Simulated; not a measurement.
The calculation used DFT PBE, scalar-relativistic, plane waves, PAW. All cells share a 420 eV cutoff and Γ-centred k meshes spaced about 0.3 Å⁻¹ or finer (0.25 for metals, 2π included). No spin polarisation.

Structures of Be3S5, relaxed with PBE:

A.

```
Be S
1.0
    -1.78642    1.78642   10.91791
     1.78642   -1.78642   10.91791
     1.78642    1.78642  -10.91791
Be S
3 5
Direct
  0.80601 0.80601 0.00000
  0.19399 0.19399 0.00000
  0.00000 0.00000 0.00000
  0.45025 0.95025 0.50000
  0.35441 0.85441 0.50000
  0.75000 0.25000 0.50000
  0.04975 0.54975 0.50000
  0.14559 0.64559 0.50000
```

B.

```
Be S
1.0
    -1.79010    1.79010   10.84882
     1.79010   -1.79010   10.84882
     1.79010    1.79010  -10.84882
Be S
3 5
Cartesian
  0.0000 0.0000 6.6484
  0.0000 0.0000 15.0492
  0.0000 0.0000 0.0000
  1.7901 0.0000 9.7607
  1.7901 0.0000 7.7059
  0.0000 1.7901 5.4244
  1.7901 0.0000 1.0882
  1.7901 0.0000 3.1429
```

With PBE the energies per atom relative to A are: B −46 meV.

Task: What do the differences become with r2SCAN (500 eV) at these PBE geometries?

Result: The order stays B < A.

```json
{"cell": "A", "group": "I-4m2", "coarse PBE screen (meV/atom, to 10)": "0", "PBE, fine mesh (meV/atom)": "0", "r2SCAN at the PBE cell (meV/atom)": "0", "r2SCAN pressure (GPa)": "-0.9", "gap PBE (eV)": "0.00", "gap r2SCAN (eV)": "0.18"}
{"cell": "B", "group": "I-4m2", "coarse PBE screen (meV/atom, to 10)": "-40", "PBE, fine mesh (meV/atom)": "-46", "r2SCAN at the PBE cell (meV/atom)": "-49", "r2SCAN pressure (GPa)": "-0.9", "gap PBE (eV)": "0.40", "gap r2SCAN (eV)": "0.69"}
```

Energies count from A, gaps are read on the mesh, and pressure is positive in compression.

Kohn–Sham gaps at this level usually fall short of measured ones. The zero gap of I-4m2 at 17.4 Å³/atom may come from the functional, which often closes small gaps, or the cell may be a true semimetal. With atoms moved at random, B (by 34 meV/atom) fell into a lower structure. A had no clear such test and can be a saddle point.

Wall times with 8 atoms in the input, where recorded: r2SCAN single point (2 runs), 2.8 to 4.4 min each; PBE cell relaxation (2 runs), 6.4 to 7.5 min each. They ran on one thread of Intel Xeon at 2.5 GHz (Skylake/Cascade Lake). Launch command: `dft run input.yaml --threads 1 --pin off --max-ram 2560MiB --backend cpu --events-out ev --progress --plain --runs-dir out`. This isn't a like-for-like benchmark. The hosts were shared with other jobs. The program was a development build.
